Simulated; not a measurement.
Equation of state of potassium, dhcp

Theory: DFT, revPBE, plane waves (420 eV) with PAW, scalar-relativistic. The PAW files were generated under PBE, with cores re-solved for the functional.

The cell is scaled uniformly from the relaxed one, with fractional coordinates and shape fixed. Energies are extrapolated to zero smearing, pressures are those at the given smearing. Magnetic state: spin not included.

```tsv
V (Å³/atom)	E − E₀ (meV/atom)	P (GPa)
70.422	13.2	0.50
73.623	5.4	0.31
76.824	1.2	0.14
80.025	0.0	0.01
83.226	1.3	-0.11
86.427	4.6	-0.20
89.628	9.6	-0.27
```

Q: Fit a third-order Birch-Murnaghan equation.

A: V₀ = 79.88 Å³/atom, B₀ = 3.1 GPa, B₀′ = 3.7.

Timing: 7 timed runs behind this (revPBE equation of state; inputs of 4 atoms) took 2.6 to 4.6 s of wall time each (median 2.9 s), on 2 threads of Arm Neoverse V2. The hosts were shared with other jobs. The program was a development build.
